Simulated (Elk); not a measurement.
A metal with nuclear charge 40.00 (Zr)

Elk 11.2.3 (with local patches), all-electron APW+lo, PBEsol, scalar-relativistic bands, R·Kmax = 7.5, lmax = 8, energies extrapolated to zero smearing, Fermi–Dirac smearing of 0.082 eV, spheres of 2.60 bohr, meshes bcc 15×15×15, fcc 15×15×15, hcp 14×14×8; all structures at 22.00 Å³/atom, hcp at c/a = 1.62. For eight real non-magnetic metals such differences agreed with a second LAPW code within 2 meV/atom on the same meshes, but the meshes themselves leave up to 10 meV/atom. N(EF) comes from the interpolated density of states. The volume was set, not relaxed.

```
structure  E − E(bcc, no spin) (meV/atom)  N(EF), interpolated DOS (states/eV/atom)
      bcc                             0.0                                         ?
      fcc                           -35.3                                         ?
      hcp                           -65.7                                      1.00
```

Q: Give the missing entry: row "fcc", column "N(EF), interpolated DOS (states/eV/atom)".

A: 1.44.

Q: What belongs in the row "bcc", column "N(EF), interpolated DOS (states/eV/atom)"?

A: 1.69.

Time and hardware: 3 timed runs behind this took 18 to 47 s of wall time each, on one thread of Arm Neoverse N1. Launch command: `OMP_NUM_THREADS=1 elk`. The hosts were shared with other jobs.
